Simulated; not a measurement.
This Li₃ScF₆ structure is the end of a relaxation. The cell was found from a structure generator's guess, not taken from experiment.

Theory: DFT PBE, scalar-relativistic, plane waves, PAW. Cutoff 420 eV, Γ-centred mesh, Gaussian smearing, no spin polarisation.

```
Li Sc F
1.0
     6.90284    0.00000    0.00000
    -3.45142    5.97803    0.00000
     0.00000    0.00000    6.50626
Li Sc F
3 1 6
Direct
  0.33333 0.66667 0.00000
  0.66667 0.33333 0.00000
  0.00000 0.00000 0.50000
  0.00000 0.00000 0.00000
  0.18293 0.81707 0.00000
  0.18293 0.36586 0.00000
  0.63414 0.81707 0.00000
  0.81707 0.18293 0.00000
  0.36586 0.18293 0.00000
  0.81707 0.63414 0.00000
```

The zero of energy is the elements' standard structures at the same level (F₂ as a molecule); no fitted shifts are applied.

Q: What space group does it have?

A: P6/mmm (No. 191). Conventional cell: a = 6.903 Å, c = 6.506 Å. Around Li on a site of symmetry -6m2 lie 3 F at 1.80 Å; Li on a site of symmetry 6/mmm is surrounded by 2 Sc at 3.25 Å and 12 F at 3.92 Å; Sc is surrounded by 6 F at 2.19 Å and 2 Li at 3.25 Å; around F lie 1 Li at 1.80 Å, 1 Sc at 2.19 Å, 2 F at 2.19 Å, 2 F at 3.11 Å, 2 Li at 3.46 Å, 4 F at 3.79–3.81 Å and 2 Li at 3.92 Å.

Q: How far does it lie from the elements in energy?

A: −2.20 eV/atom. It lies below the elements, which doesn't yet make it stable against other compounds or structures.

Q: Is it a metal?

A: Yes, bands cross the Fermi level on the 6×6×6 mesh.

The last run used a 6×6×6 mesh for its 10-atom cell and Gaussian smearing of 0.10 eV. A structure relaxed within its symmetry needn't be a true minimum.

Wall times with 10 atoms in the input, where recorded: PBE single point (3 runs), 14 to 66 s each; PBE cell relaxation (2 runs), 5.9 to 6.4 min each. They ran on one thread of AMD EPYC (Zen 3). Launch command: `dft run input.yaml --threads 1 --pin off --max-ram 2560MiB --backend cpu --events-out ev --progress --plain --runs-dir out`. The times give a sense of scale, and aren't a controlled comparison. The hosts were shared with other jobs. The program was a development build.
